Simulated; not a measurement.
**Structures of Si3O: which is lowest?**

Plane-wave DFT with scalar-relativistic PAW potentials, cutoff 420 eV, Γ-centred meshes chosen by cell and gap, Gaussian smearing with energies taken to zero width. Every cell was relaxed (cell and atoms) in a run of its own, within the symmetry of its start. Functional: PBE.

Relaxed structures (starts from databases or built by putting these elements on another compound's sites):
A. R-3c, 8 atoms in the computed cell, a = 5.529 Å, c = 11.688 Å; sites (symmetry × multiplicity) Si .2 × 18, O -3. × 6; start: built
B. P6_322, 8 atoms in the computed cell, a = 6.141 Å, c = 3.452 Å; sites (symmetry × multiplicity) Si .2. × 6, O 3.2 × 2; start: built
C. P1, 8 atoms in the computed cell, a = 3.562 Å, b = 4.308 Å, c = 9.007 Å, α = 80.2°, β = 87.0°, γ = 88.2°; sites (symmetry × multiplicity) Si 1 × 1 + 1 × 1 + 1 × 1 + 1 × 1 + 1 × 1 + 1 × 1, O 1 × 1 + 1 × 1; start: built

Problem. Rank them by energy. Could pressure change the order?

Solution.
| structure | group | E − E(lowest) (meV/atom) | V (Å³/atom) | gap on mesh (eV) |
| --- | --- | --- | --- | --- |
| C | P1 | 0.0 | 17.00 | 0.00 |
| A | R-3c | 568 | 12.89 | 0.00 |
| B | P6_322 | 572 | 14.09 | 0.00 |

C is lowest, 568 meV/atom under A. A is denser by 4.10 Å³/atom, so pressure favours it: ΔE/ΔV, with ΔE in eV and 1 eV/Å³ = 160.2 GPa, gives about 22 GPa for equal enthalpy if both cells were rigid; at such pressures compression changes ΔV much, so this is a scale only. Other structures may lie lower than all of these, and vibrations aren't counted.

Spin polarisation was left out, and a magnetic state may lie lower.

Timing: 4 timed runs behind this (PBE cell relaxation; inputs of 4 to 8 atoms) took 22 s to 9.5 min of wall time each, on 1 to 2 threads of various Arm Neoverse and Intel Xeon processors. Launch command of the longest: `dft run input.yaml --threads 1 --pin off --max-ram 2560MiB --backend cpu --events-out ev --progress --plain --runs-dir out`. The hosts were shared, and the program was a development build.
